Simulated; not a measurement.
**Which functional gives which lattice for LaSi$_{2}$Ru$_{2}$?**

Starting cell:

```
La Ru Si
1.0
    -2.11340    2.11340    4.95839
     2.11340   -2.11340    4.95839
     2.11340    2.11340   -4.95839
La Ru Si
1 2 2
Direct
  0.00000 0.00000 0.00000
  0.75000 0.25000 0.50000
  0.25000 0.75000 0.50000
  0.36212 0.36212 0.00000
  0.63788 0.63788 0.00000
```

Plane waves and PAW, scalar-relativistic (no spin–orbit coupling), 8×8×8 k-mesh. No spin polarisation. In the setting of the table the starting cell (space group I4/mmm) has 5.790 × 5.790 × 5.790 Å, angles 137.2 / 137.2 / 62.2°. Each functional was followed to zero pressure with shape and atoms relaxed, then fitted over four more volumes within ±4 % of it.

What cell, stiffness and gap does each give?


| functional | V0 (Å³/atom) | cell | B0 (GPa) | B′ from the pressures | gap on the mesh | cutoff (eV) |
| --- | --- | --- | --- | --- | --- | --- |
| RPBE | 18.31 | 5.869 × 5.869 × 5.869 Å, angles 137.4 / 137.4 / 61.8° | 107 | 6.8 | zero (metallic on this mesh) | 420 |
| PBE + D3(BJ)-ATM | 17.43 | 5.750 × 5.750 × 5.750 Å, angles 137.1 / 137.1 / 62.4° | 133 | 5.7 | zero (metallic on this mesh) | 420 |
| r2SCAN + D4 | 17.70 | 5.797 × 5.797 × 5.797 Å, angles 137.3 / 137.3 / 62.0° | 121 | – | zero (metallic on this mesh) | 500 |

The volumes span 5.0 %, from PBE + D3(BJ)-ATM to RPBE, and the stiffness falls as the cell grows. B′ is left blank where a third-order fit to these five points leaves it in doubt. Pairwise dispersion terms leave out the screening by a metal's electrons, and so tend to pull metals in too far.

Caveats: the cell was built on a prototype listed for this compound, which may not be its ambient form.

Points behind the fit for RPBE:

```csv
V (Å³/atom),E − Emin (meV/atom),P (GPa)
17.574,11.10,5.09
17.940,2.65,2.37
18.306,0.00,0.04
18.672,2.26,-1.94
19.038,8.69,-3.66
```

Timing: 18 of the runs behind this (inputs of 5 atoms) needed 3.7 to 17 s of wall time each (median 7.1 s), on 8 threads of Arm Neoverse V1. Launch command: `dft run input.yaml --threads 8 --pin off --max-ram 12288MiB --backend cpu --events-out ev --progress --plain --runs-dir out`. The hosts were shared, so the times are rough. The program was a development build.
